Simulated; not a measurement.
**How far is this Al3GaN4 from the hull?**

Level of theory: DFT PBE, scalar-relativistic, plane waves, PAW. Settings: cutoff 420 eV, Γ-centred meshes spaced at most about 0.3 Å⁻¹ (2π included), Gaussian smearing. No spin polarisation.

Formation energies are uncorrected and refer to the elements' standard structures at the same level (N₂ as a molecule).

These are static total energies at zero pressure.

The competitors are the elements and 8 reference phases of this chemical system (from databases or known types: Al2GaN3, Al3Ga, Al3GaN4, AlGa3, AlGa3N4, AlGaN2, AlN, GaN), relaxed at the same level; other known phases may be missing.

The candidate was reached from: Al and Ga ordered on wurtzite sites.

```
Al Ga N
1.0
     3.15128    0.00000    0.00000
    -1.57564    2.72908    0.00000
     0.00000    0.00000   10.16169
Al Ga N
3 1 4
Direct
  0.66667 0.33333 0.00221
  0.66667 0.33333 0.49473
  0.00000 0.00000 0.24866
  0.00000 0.00000 0.74939
  0.66667 0.33333 0.19042
  0.66667 0.33333 0.68286
  0.00000 0.00000 0.43675
  0.00000 0.00000 0.94499
```

Question: Where does it stand against these competitors?

Answer: Not stable. Its formation energy is -1.131 eV/atom. The lowest competing mixture at this composition is this:

```
phase       space group             source  share of atoms  ΔE_f (eV/atom)
  AlN  P6_3mc (No. 186)                COD          0.7500          -1.368
  GaN  P6_3mc (No. 186)  Materials Project          0.2500          -0.443
```

The mixture lies at -1.137 eV/atom, and the candidate lies 6 meV/atom above it. The candidate matches no cell in the subsets of the Crystallography Open Database and the Materials Project at hand. Such a margin is small enough for a metastable phase. Checks: no imaginary mode on a 3×3×1 q mesh.
